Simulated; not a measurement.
# HoN: single point with PBE

Crystal: HoN.

```
CELL_PARAMETERS angstrom
0.00000 2.43500 2.43500
2.43500 0.00000 2.43500
2.43500 2.43500 0.00000
ATOMIC_POSITIONS crystal
Ho 0.50000 0.50000 0.50000
N 0.00000 0.00000 0.00000
```

The cell comes from a database or a generator and needn't be the stable form of this composition.

| Quantity | Value |
| --- | --- |
| Program | unnamed code |
| Task | single point |
| Functional | PBE |
| Potentials or basis | built-in PAW |
| Cutoff | 420 eV (not typed: the program's choice for these potentials) |
| k mesh | 9 × 9 × 9 |
| Occupations | fermi-dirac, width 0.05 eV |
| Spin | collinear spin, ferromagnetic start |
| Starting moments | [5.5, 0.0] μB |

```yaml
Pressure: 0.5 GPa
Band_gap_on_the_k_mesh: none (metal or under the smearing width)
Net_moment: 4.00 μB per cell
Absolute_moment: 4.00 μB per cell
Site_moments: Ho +3.86; N +0.04 μB
```

Levels at points of the mesh, in eV from the Fermi level:
Spin up:
| k point | band 12 | band 13 | band 14 | band 15 | band 16 | band 17 | band 18 | band 19 |
| --- | --- | --- | --- | --- | --- | --- | --- | --- |
| (0.00, 0.00, 0.00) | -2.43 | 0.11 | 0.11 | 0.11 | 3.07 | 3.07 | 3.07 | 3.49 |
Spin down:
| k point | band 7 | band 8 | band 9 | band 10 | band 11 | band 12 | band 13 | band 14 | band 15 | band 16 |
| --- | --- | --- | --- | --- | --- | --- | --- | --- | --- | --- |
| (0.00, 0.00, 0.00) | -1.13 | -1.13 | -0.51 | -0.51 | -0.51 | 0.74 | 1.57 | 1.57 | 1.57 | 3.45 |

Run time: 20 s on 2 threads of Arm Neoverse V2 (shared host), peak memory 0.57 GiB.

Caveat: the magnetic or orbital state may not be the lowest; the pressure holds a Pulay correction of +0.3 GPa for the finite cutoff; spin-orbit coupling is left out, which moves the levels of the heavy elements; without U or exact exchange the f levels are misplaced, which can close gaps and shift moments and volumes. The state reached can hang on the start; a lower one may exist.
